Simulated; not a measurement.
CrBr2: from a trial structure to a relaxed crystal

Computed with DFT PBE, scalar-relativistic, plane waves, PAW. Cutoff 420 eV, Γ-centred k mesh, Gaussian smearing, collinear spin, first started from parallel moments.

The start puts CrBr2 on the tetragonal zirconia structure type (P4_2/nmc, No. 137), with Cr in place of Zr, Br in place of O, at a guessed volume.

```yaml
crystal:
  lattice:
    - [5.03237, 0.00000, 0.00000]
    - [0.00000, 5.03237, 0.00000]
    - [0.00000, 0.00000, 7.24467]
  atoms:
    - { symbol: Cr, position: [0.00000, 0.00000, 0.00000] }
    - { symbol: Cr, position: [0.50000, 0.50000, 0.50000] }
    - { symbol: Br, position: [0.00000, 0.50000, 0.20300] }
    - { symbol: Br, position: [0.00000, 0.50000, 0.70300] }
    - { symbol: Br, position: [0.50000, 0.00000, 0.29700] }
    - { symbol: Br, position: [0.50000, 0.00000, 0.79700] }
```

Steps on the 4×4×4 mesh (6 atoms). 11 of 11 steps are shown, and the free energy counts from the last. Trial steps that were taken back and renewals of the plane-wave basis can be among the rows.

| step | ΔF (meV/atom) | V (Å³/atom) | P (GPa) | largest force component (eV/Å) |
| --- | --- | --- | --- | --- |
| 1 | 319.9 | 30.58 | -5.29 | 0.552 |
| 2 | 155.9 | 26.83 | -2.24 | 0.626 |
| 3 | 72.2 | 25.38 | 1.09 | 0.341 |
| 4 | 35.5 | 26.07 | 1.61 | 0.185 |
| 5 | 8.9 | 28.03 | 1.05 | 0.031 |
| 6 | 4.1 | 29.44 | -0.05 | 0.001 |
| 7 | 3.4 | 29.74 | -0.02 | 0.013 |
| 8 | 2.1 | 29.74 | 0.09 | 0.013 |
| 9 | 0.7 | 30.17 | 0.04 | 0.011 |
| 10 | 0.2 | 30.74 | 0.11 | 0.012 |
| 11 | 0.0 | 30.74 | 0.12 | 0.012 |

A final relaxation ran on a 8×8×4 mesh. The relaxed crystal, P4_2/nmc (No. 137):

Space group P4_2/nmc:1 (No. 137). a = 4.665 Å, b = 4.665 Å, c = 8.626 Å, α = 90.00°, β = 90.00°, γ = 90.00°
| atom | site | symmetry | x | y | z |
| --- | --- | --- | --- | --- | --- |
| Cr | 2a | -4m2 | 0.0000 | 0.0000 | 0.0000 |
| Br | 4d | 2mm. | 0.0000 | 0.5000 | 0.1053 |

- Volume per atom: 31.3 Å³
- Density: 3.7 g/cm³
- Energy over the elements: -0.499 eV/atom
- Gap on the 8×8×4 mesh: 0.10 eV
- Net moment per atom: 1.33 μB
- Largest site moment: 3.47 μB

Formation energies are uncorrected and refer to the elements' standard structures at the same level.

The final run used a 8×8×4 mesh on its 6-atom cell and 0.01 eV smearing. Weakly bound directions are ill-defined at this level, which has no dispersion term.

Symmetry constrained the relaxation, so the result can be a saddle point.

Cost: 3 runs of about 6.7 core-minutes in all, on Intel Xeon Platinum 8488C (Sapphire Rapids) (shared hosts).